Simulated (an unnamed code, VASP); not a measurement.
## Zn5HO5 in VASP and in the unnamed code

```
CELL_PARAMETERS angstrom
3.25000 0.00000 0.00000
0.00000 5.21000 0.00000
0.00000 0.00000 28.69652
ATOMIC_POSITIONS crystal
Zn 0.00000 0.00000 0.26136
Zn 0.50000 0.50000 0.29405
Zn 0.50000 0.00985 0.36093
Zn 0.00000 0.50535 0.39490
Zn 0.00000 0.00701 0.46057
Zn 0.50000 0.50597 0.49525
Zn 0.50000 0.00801 0.56058
Zn 0.00000 0.50493 0.59629
Zn 0.00000 0.01463 0.65966
Zn 0.50000 0.46954 0.70352
O 0.00000 0.38000 0.26136
O 0.50000 0.88000 0.29405
O 0.50000 0.38932 0.36168
O 0.00000 0.88967 0.39419
O 0.00000 0.39005 0.46119
O 0.50000 0.89014 0.49470
O 0.50000 0.39092 0.56131
O 0.00000 0.89006 0.59513
O 0.00000 0.39181 0.66175
O 0.50000 0.87260 0.69452
H 0.50000 0.96742 0.72415
H 0.50000 0.33371 0.75198
```

Alike in both runs: functional PBE; k mesh 8 × 5 × 1; occupations gaussian, width 0.05 eV; no spin polarisation.

The unnamed code relaxed the structure, and its values are those at the end. VASP's run is a single point on that final structure, the one shown.

```csv
,VASP,unnamed code
version,VASP 6.6.1,unnamed code
potentials or method,"VASP PAW PBE potentials, release 64 (Zn, O, H)","scalar-relativistic, plane waves, PAW"
plane-wave cutoff (eV),520,420
valence electrons in the cell,182,182
```

VASP gave:

```
gap on the k mesh at the Fermi level (eV) : 0.66
least direct gap on the mesh (eV)         : 0.66
rms of the force components (eV/Å)        : 0.246
```

Estimate the unnamed code's values.

gap on the k mesh at the Fermi level (eV): 0.69; least direct gap on the mesh (eV): 0.69; rms of the force components (eV/Å): 0.252.

The unnamed code warned: «xc_potential_rough_in_thin_density».

PBE gaps usually lie below the measured ones, often by a third to a half.

Run times:

- unnamed code: 195 s of wall time on 4 threads of an Arm Neoverse V2, started by `dft run input.yaml --threads 4 --pin off --max-ram 11776MiB --backend cpu --events-out ev --progress --plain --runs-dir out`.

Each run was timed once on a shared host, so it is rough. The unnamed code's time covers its whole relaxation, of 8 steps. The unnamed code was a development build. These times show the scale of the cost.
